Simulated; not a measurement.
A crystal relaxed with r2SCAN in a plane-wave code has space group Cm (No. 8) and a = 12.833 Å, b = 3.853 Å, c = 6.735 Å, β = 99.8°.

```tsv
atom	site	x	y	z
B	2a	0.0046	0.0000	0.0113
B	2a	0.4961	0.0000	0.4902
B	2a	0.2485	0.5000	0.2499
Ga	2a	0.2520	0.0000	0.7512
Xx	2a	0.4555	0.0000	0.8187
Xx	2a	0.4315	0.5000	0.3114
Xx	2a	0.1853	0.0000	0.0857
Xx	2a	0.1765	0.5000	0.5316
```

r2SCAN gives an indirect gap of 0.27 eV, from Γ to k = (0.068, -0.464, 0.471); the least direct gap is 0.55 eV at Γ. With HSE06 the valence top lies at Γ and the conduction bottom at k = (0.068, -0.464, 0.471), 0.64 eV higher; the smallest vertical gap, at Γ, is 1.03 eV. Meshes: r2SCAN 8×8×4, HSE06 4×4×2.

Question: Which element is Xx?
A. Sb
B. As
C. Ta
D. Nb

Answer: A. Xx is Sb: GaB3Sb4 as one 8-atom ordering (Cm) on the zincblende lattice. Around B lie 4 Sb at 2.29–2.37 Å; around B lie 4 Sb at 2.28–2.36 Å; around B lie 4 Sb at 2.25–2.31 Å; around Ga lie 4 Sb at 2.52–2.57 Å; around Sb lie 3 B at 2.35–2.36 Å and 1 Ga at 2.57 Å; around Sb lie 4 B at 2.31–2.37 Å; around Sb lie 3 B at 2.29–2.30 Å and 1 Ga at 2.54 Å; around Sb lie 2 B at 2.25–2.28 Å and 2 Ga at 2.52 Å.

Note: simulated data, non-magnetic, for a generated structure that need not be the stable one.

Spin-orbit coupling is left out, which matters wherever the heavy atoms make up the band edges.

Where an edge lies off the special points, it is a point of the mesh or the k point where a search put PBE's edge or least direct gap, reused for the other functionals, whose own edges may lie a little apart.

Coordinates of k points refer to the reciprocal vectors of the primitive cell of the runs.

The meshes of the hybrids are coarse, so their gaps aren't converged to the digits shown.

Wall times with 8 atoms in the input: PBE band structure, 10 s; r2SCAN single point, 17 s; PBE relaxation, 24 s; r2SCAN relaxation, 36 s; HSE06 single point, 74 s. They ran on 4 threads of Intel Xeon 6975P-C (Granite Rapids). Launch command: `dft run input.yaml --threads 4 --pin off --max-ram 6451MiB --backend cpu --events-out ev --progress --plain --runs-dir out`. The times give a sense of scale, and aren't a controlled comparison. The hosts were shared, and the program was a development build.
